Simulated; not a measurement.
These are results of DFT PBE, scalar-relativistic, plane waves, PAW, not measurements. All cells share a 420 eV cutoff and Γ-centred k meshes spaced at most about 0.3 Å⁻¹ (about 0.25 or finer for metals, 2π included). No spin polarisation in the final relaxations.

All energies are static (0 K, no zero-point motion). All come from trial cells, and lower structures may exist.

**Question.** These unrelaxed guesses for La3O2 are each relaxed within their symmetry. Order them by the energy at which they end, lowest first.
A.

```cif
data_structure
_symmetry_space_group_name_H-M 'R-3m:H'
_symmetry_Int_Tables_number 166
_cell_length_a 7.5436
_cell_length_b 7.5436
_cell_length_c 9.0147
_cell_angle_alpha 90.000
_cell_angle_beta 90.000
_cell_angle_gamma 120.000
_cell_volume 444.26
loop_
_atom_site_label
_atom_site_type_symbol
_atom_site_symmetry_multiplicity
_atom_site_Wyckoff_symbol
_atom_site_fract_x
_atom_site_fract_y
_atom_site_fract_z
_atom_site_occupancy
La1 La 9 d 0.83333 0.16667 0.16667 1
O1 O 6 c 0.00000 0.00000 0.81876 1
```

B.

```cif
data_structure
_symmetry_space_group_name_H-M 'P-3m1'
_symmetry_Int_Tables_number 164
_cell_length_a 4.7764
_cell_length_b 4.7764
_cell_length_c 7.4951
_cell_angle_alpha 90.000
_cell_angle_beta 90.000
_cell_angle_gamma 120.000
_cell_volume 148.09
loop_
_atom_site_label
_atom_site_type_symbol
_atom_site_symmetry_multiplicity
_atom_site_Wyckoff_symbol
_atom_site_fract_x
_atom_site_fract_y
_atom_site_fract_z
_atom_site_occupancy
La1 La 2 d 0.33333 0.66667 0.14544 1
La2 La 1 b 0.00000 0.00000 0.50000 1
O1 O 2 d 0.66667 0.33333 0.25187 1
```

C.

```cif
data_structure
_symmetry_space_group_name_H-M 'R32:H'
_symmetry_Int_Tables_number 155
_cell_length_a 6.4827
_cell_length_b 6.4827
_cell_length_c 8.0490
_cell_angle_alpha 90.000
_cell_angle_beta 90.000
_cell_angle_gamma 120.000
_cell_volume 292.94
loop_
_atom_site_label
_atom_site_type_symbol
_atom_site_symmetry_multiplicity
_atom_site_Wyckoff_symbol
_atom_site_fract_x
_atom_site_fract_y
_atom_site_fract_z
_atom_site_occupancy
La1 La 9 e 0.33333 0.41367 0.16667 1
O1 O 6 c 0.33333 0.66667 0.92167 1
```

**Answer.** B (ends in P-3m1, 0 meV/atom), C (ends in R32, 258 meV/atom), A (ends in R-3m, 0.37 eV/atom).

In P-3m1, R32, R-3m an odd number of electrons in the primitive cell allows no gap without spin; a larger cell or a magnetic state could open one. A magnetic state wasn't ruled out in cells without spin, among them P-3m1, R32, R-3m. Cells relaxed within their symmetry can be saddle points. Some types were kept out of the candidates beforehand, so the set may lack a known form.

Timing: 3 of the runs behind this (PBE cell relaxation; inputs of 5 atoms) took 2 to 16 min of wall time each, on one thread of Intel Xeon at 2.5 GHz (Skylake/Cascade Lake). Launch command: `dft run input.yaml --threads 1 --pin off --max-ram 2560MiB --backend cpu --events-out ev --progress --plain --runs-dir out`. The hosts were shared with other jobs. The program was a development build.
